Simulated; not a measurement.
Polymorphs of ScB2P3

Computed with an electronic-structure code, DFT PBE, scalar-relativistic, plane waves, PAW. Settings: cutoff 420 eV, Γ-centred meshes spaced at most about 0.3 Å⁻¹, and about 0.25 Å⁻¹ or finer for metals (2π included), Gaussian smearing. No spin polarisation.

The zero of energy is the elements' standard structures at the same level; no fitted shifts are applied. The references include black phosphorus.

Temperature and zero-point effects are left out. The comparison covers the computed candidates alone. The reference form of P is held partly by dispersion forces, which this level lacks.

Invented guesses were relaxed alike, and ends that match in structure were merged. ΔE counts from the first row. Coordination counts P atoms around B and Sc (those within 1.25 times the shortest such distance or 1.15 times the sum of covalent radii; a plus sign parts nearer from farther groups; the shortest distance is added where it is long for a bond; a slash parts the counts of unlike sites). The ends were matched against large subsets of the Crystallography Open Database and the Materials Project, so a missing match doesn't prove that a structure is unreported.

```tsv
#	reached from	type and space group	atoms	Å³/atom	coordination	ΔE (meV/atom)	gap on mesh (eV)	in databases
1	CsLi2F3 type (I4/mmm)	I4/mmm (No. 139)	6	14.1	Sc 4, B 5	0	0.00	no match
2	LaAl2Ag3 type (Cmmm)	Cmmm (No. 65)	6	14.6	Sc 4+4, B 4 from 2.3 Å	63	0.00	no match
3	DySi2Rh3 type (P6/mmm)	P6/mmm (No. 191)	6	12.5	Sc 12, B 6	252	0.00	no match
4	Zr2As3S type (P4mm)	P4mm (No. 99)	6	12.7	Sc 8, B 1/8 from 2.5 Å	295	0.00	no match
5	Y2CoRu3 type (R-3m)	R-3m (No. 166)	6	14.5	Sc 6, B 3	390	0.00	no match
6	random cell	P6/mmm (No. 191)	6	15.7	Sc 12 from 3.5 Å, B 3	485	0.00	no match
```

The lowest: Space group I4/mmm (No. 139), tetragonal, a = 3.859 Å, c = 11.373 Å. Around Sc lie 4 P at 2.73 Å; B has 5 P at 2.06–2.11 Å; around P on a site of symmetry -4m2 lie 4 B at 2.06 Å; around P on a site of symmetry 4/mmm lie 2 B at 2.11 Å and 4 Sc at 2.73 Å. Its energy over the elements is +0.12 eV/atom. The separate elements lie lower, so it is unstable against them. An observed structure of this formula, if there is one, may be missing.

```xyz
6
Lattice="-1.9293 1.9293 5.6864 1.9293 -1.9293 5.6864 1.9293 1.9293 -5.6864" Properties=species:S:1:pos:R:3 pbc="T T T"
Sc    0.0000    0.0000    0.0000
B     0.0000    0.0000    7.7973
B     0.0000    0.0000    3.5754
P     0.0000    1.9293    2.8432
P     0.0000    0.0000    5.6864
P     1.9293    0.0000    2.8432
```

The second: Space group Cmmm (No. 65), orthorhombic, a = 3.251 Å, b = 13.672 Å, c = 3.941 Å. Sc is surrounded by 4 P at 2.55 Å, 4 P at 2.95 Å and 2 Sc at 3.25 Å; B has 2 B at 1.63 Å and 4 P at 2.34 Å; around P on a site of symmetry m2m lie 4 B at 2.34 Å, 2 P at 2.52 Å and 2 Sc at 2.95 Å; P on a site of symmetry mmm is surrounded by 4 Sc at 2.55 Å. Counting P atoms around B and Sc, the first has Sc 4, B 5 and the second has Sc 4+4, B 4 from 2.3 Å. The second holds B–B chains (shortest 1.63 Å); in the first the shortest B–B distance is 3.10 Å. Cells relaxed within their symmetry can be saddle points. Some structure types and database cells were kept out of the candidates from the start, so a known form may be missing.
